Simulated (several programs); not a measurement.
What each method gives for AgI (rocksalt)

AgI (rocksalt), relaxed with r2SCAN in the unnamed code, was computed with several methods. Space group Fm-3m (No. 225), cubic; conventional cell a = 6.125 Å, 28.72 Å³ an atom. Around Ag lie 6 I at 3.06 Å; around I lie 6 Ag at 3.06 Å. Note: simulated data, non-magnetic, for a generated structure that need not be the stable one.

```cif
data_structure
_symmetry_space_group_name_H-M 'P 1'
_symmetry_Int_Tables_number 1
_cell_length_a 4.3311
_cell_length_b 4.3311
_cell_length_c 4.3311
_cell_angle_alpha 60.000
_cell_angle_beta 60.000
_cell_angle_gamma 60.000
_cell_volume 57.45
loop_
_atom_site_label
_atom_site_type_symbol
_atom_site_fract_x
_atom_site_fract_y
_atom_site_fract_z
_atom_site_occupancy
Ag1 Ag 0.00000 0.00000 0.00000 1
I1 I 0.50000 0.50000 0.50000 1
```

Gaps and times are for a single point on this cell; volume and bulk modulus come from each method's own relaxation or energy curve at fixed shape. Times are rough, from shared hosts (Arm Neoverse N1; Arm Neoverse V2), and each method has its own mesh and cell size. PM6 (MOPAC), PM7 (MOPAC), GFN1-xTB (tblite), GFN2-xTB (tblite) treat a cluster of cells at its zone centre, which samples few k points: where these miss a band edge, the gap comes out too large for that reason alone. Gaps from k meshes are read at a limited set of points (mesh, symmetry points, PBE's band edges), so each method's own least gap may be somewhat smaller. xTB and the PM methods were fitted mostly to molecules, and can miss a solid's gap by electronvolts. Minimal bases can be far off for gaps. Times of the plane-wave ladder aren't listed, since it ran on unlike processors and cards. GLLB-SC's gap includes the derivative discontinuity. d marks a direct gap, i an indirect one (no mark: not told apart), a dash a value that wasn't computed or didn't pass its checks.

```tsv
method	kind	gap (eV)	own volume (Å³/atom)	bulk modulus (GPa)	atoms computed	processor time
PBEsol	semilocal	–	26.83	–	2	–
light PBE (260 eV and a coarse mesh)	light plane-wave	0.73 i	–	–	2	0.83 s
PBE	semilocal	0.68 i	29.22	35	2	–
GFN1-xTB (tblite)	tight binding	1.67	29.27	60	cluster	–
LDA	semilocal	0.46 i	25.70	–	2	–
GFN2-xTB (tblite)	tight binding	2.12	29.02	43	cluster	–
r2SCAN	semilocal	1.19 i	28.72	39	2	–
PBE/SZV (CP2K)	small basis	1.22 i	–	–	2	–
PBE/single zeta (GPAW)	small basis	0.77 i	–	–	2	–
GLLB-SC (GPAW)	model potential	1.23	–	–	2	–
PBE/DZVP (CP2K)	small basis	0.73 i	29.86	34	2	–
PBE+SOC	semilocal	0.44 i	–	–	2	–
PM7 (MOPAC)	semi-empirical	6.88	–	–	cluster	–
PM6 (MOPAC)	semi-empirical	2.04	–	–	cluster	–
PBE0	hybrid	2.49 i	–	–	2	–
HSE06	hybrid	1.82 i	29.38	–	2	–
Hartree-Fock	exact exchange	8.56 i	–	–	2	–
DDH-PBE0	hybrid	1.62 i	–	–	2	–
r2SCANh	hybrid	1.85 i	–	–	2	–
HSE06+SOC	hybrid	1.53 i	–	–	2	–
```

Against HSE06 (1.82 eV) and with closed or daggered gaps left aside, the nearest gap at the points sampled is that of r2SCANh (+0.03 eV) and the farthest that of Hartree-Fock (+6.74 eV). HSE06 is only a yardstick of convenience, and nearness to it can be luck.

Volumes against r2SCAN's: PBEsol -6.6 %, PBE +1.7 %, GFN1-xTB (tblite) +1.9 %, LDA -10.5 %, GFN2-xTB (tblite) +1.0 %, PBE/DZVP (CP2K) +3.9 %, HSE06 +2.3 %.

Only the rows marked +SOC include spin-orbit coupling.
